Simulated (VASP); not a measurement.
# MoAs2: band structure with PW91

Crystal: MoAs2.

```
Mo As
1.0
     0.00000    3.40897    3.40897
     3.40897    0.00000    3.40897
     3.40897    3.40897    0.00000
Mo As
1 2
Direct
  0.00000 0.00000 0.00000
  0.25000 0.25000 0.25000
  0.75000 0.75000 0.75000
```

The cell was built by a generator and needn't be a form met in nature.

- Program: VASP 6.6.1
- Task: band structure
- Functional: PW91
- Potentials or basis: VASP PAW PBE potentials, release 54 (Mo_sv, As)
- Cutoff: 520 eV
- k mesh: 7 × 7 × 7
- Occupations: gaussian, width 0.1 eV
- Spin: no spin polarisation
- Further INCAR settings: ALGO = Normal; EDIFF = 1e-06; NBANDS = 19

```yaml
Band_gap_along_the_path: none (metal or under the smearing width)
```

Levels at the corners of the path, in eV from the Fermi level:
```tsv
point	band 8	band 9	band 10	band 11	band 12	band 13	band 14	band 15	band 16	band 17
Γ	-3.25	-3.25	-0.32	-0.32	1.19	1.19	1.19	3.06	3.06	3.06
X	-2.69	-2.69	-1.03	-1.03	-0.23	0.06	0.88	2.71	3.69	3.69
X	-2.69	-2.69	-1.03	-1.03	-0.23	0.06	0.88	2.71	3.69	3.69
W	-3.62	-1.67	-1.67	-1.00	-0.01	0.46	1.52	1.52	2.39	4.07
W	-3.62	-1.67	-1.67	-1.00	-0.01	0.46	1.52	1.52	2.39	4.07
K	-2.94	-2.47	-1.40	-0.86	0.07	0.21	1.16	1.69	3.26	3.26
K	-2.94	-2.47	-1.40	-0.86	0.07	0.21	1.16	1.69	3.26	3.26
Γ	-3.25	-3.25	-0.32	-0.32	1.19	1.19	1.19	3.06	3.06	3.06
Γ	-3.25	-3.25	-0.32	-0.32	1.19	1.19	1.19	3.06	3.06	3.06
L	-2.60	-2.07	-1.03	-0.93	-0.93	-0.14	-0.14	0.94	3.07	3.07
L	-2.60	-2.07	-1.03	-0.93	-0.93	-0.14	-0.14	0.94	3.07	3.07
U	-2.94	-2.47	-1.40	-0.86	0.07	0.21	1.16	1.69	3.26	3.26
U	-2.94	-2.47	-1.40	-0.86	0.07	0.21	1.16	1.69	3.26	3.26
W	-3.62	-1.67	-1.67	-1.00	-0.01	0.46	1.52	1.52	2.39	4.07
W	-3.62	-1.67	-1.67	-1.00	-0.01	0.46	1.52	1.52	2.39	4.07
L	-2.60	-2.07	-1.03	-0.93	-0.93	-0.14	-0.14	0.94	3.07	3.07
L	-2.60	-2.07	-1.03	-0.93	-0.93	-0.14	-0.14	0.94	3.07	3.07
K	-2.94	-2.47	-1.40	-0.86	0.07	0.21	1.16	1.69	3.26	3.26
U	-2.94	-2.47	-1.40	-0.86	0.07	0.21	1.16	1.69	3.26	3.26
X	-2.69	-2.69	-1.03	-1.03	-0.23	0.06	0.88	2.71	3.69	3.69
```

It took 57 s on 1 thread of AMD EPYC 9R45 96-Core Processor (Zen 5), on a shared host, peak memory 0.26 GiB.

Caveat: the log is that of the step along the path at fixed density, whose energy, stress, charges and moments have no meaning.
